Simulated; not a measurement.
All numbers below come from an electronic-structure code, DFT PBE, scalar-relativistic, plane waves, PAW. All cells share a 420 eV cutoff and Γ-centred k meshes spaced about 0.3 Å⁻¹ or finer (0.25 for metals, 2π included). No spin polarisation.

Relaxed structures of Si5C2, with energies over the first row. Coordination counts Si atoms around C (those within 1.25 times the shortest such distance or 1.15 times the sum of covalent radii).

```csv
#,form,sites,V (Å³/atom),coordination,ΔE (meV/atom)
1,R3m,"Si 3a, 3a, 3a, 3a, 3a, 3a, 3a, 3a, 3a, 3a; C 3a, 3a, 3a, 3a",13.4,C 4,0
2,I4/mmm,"Si 8j, 2a; C 4d",14.1,C 4,301
```

A further structure, relaxed alike:

```xyz
14
Lattice="-1.6921 1.6921 17.2763 1.6921 -1.6921 17.2763 1.6921 1.6921 -17.2763" Properties=species:S:1:pos:R:3 pbc="T T T"
Si    0.0000    0.0000   29.4521
Si    0.0000    0.0000   10.1533
Si    0.0000    1.6921    8.6382
Si    0.0000    0.0000   24.3994
Si    0.0000    0.0000    5.1006
Si    1.6921    0.0000    1.5151
Si    0.0000    0.0000    0.0000
Si    1.6921    0.0000   15.7612
Si    0.0000    1.6921   13.7387
Si    0.0000    1.6921    3.5376
C     1.6921    0.0000   11.1790
C     1.6921    0.0000    6.0974
C     0.0000    0.0000   19.8171
C     0.0000    0.0000   14.7355
```

Question: Where does it fall in the ranking, and at what energy?

Answer: It falls between rows 1 and 2, 51 meV/atom above row 1, with space group I4_1/amd (No. 141) and 14.1 Å³/atom. Counting Si atoms around C, this cell and row 1 both have C 4. This cell and row 1 both hold Si–Si nets. Si on a site of symmetry 2mm is surrounded by 2 C at 1.96 Å and 2 Si at 2.30 Å; around Si on a second site of symmetry 2mm lie 2 C at 1.98 Å and 2 Si at 2.27 Å; around Si on a site of symmetry -4m2 lie 4 Si at 2.27 Å; C is surrounded by 4 Si at 1.96–1.98 Å.

Even the lowest cell shown lies +0.21 eV/atom against the elements' standard structures at this level. Trial moments fell under 0.15 μB along the way in R3m, I4_1/amd and I4/mmm; another start might hold them. Cells relaxed within their symmetry can be saddle points. Some structure types and database cells were kept out of the candidates from the start, so a known form may be missing.

Wall time of the runs with 7 to 14 atoms in the input, where recorded: PBE single point (6 runs), 20 s to 4.5 min each on one thread; PBE cell relaxation (3 runs), 79 s to 12 min each on 1 to 4 threads. They ran on Intel Xeon at 2.5 GHz (Skylake/Cascade Lake). Launch command of the longest: `dft run input.yaml --threads 1 --pin off --max-ram 2560MiB --backend cpu --events-out ev --progress --plain --runs-dir out`. The times give a sense of scale, and aren't a controlled comparison. The hosts were shared, so the times are rough. The program was a development build.
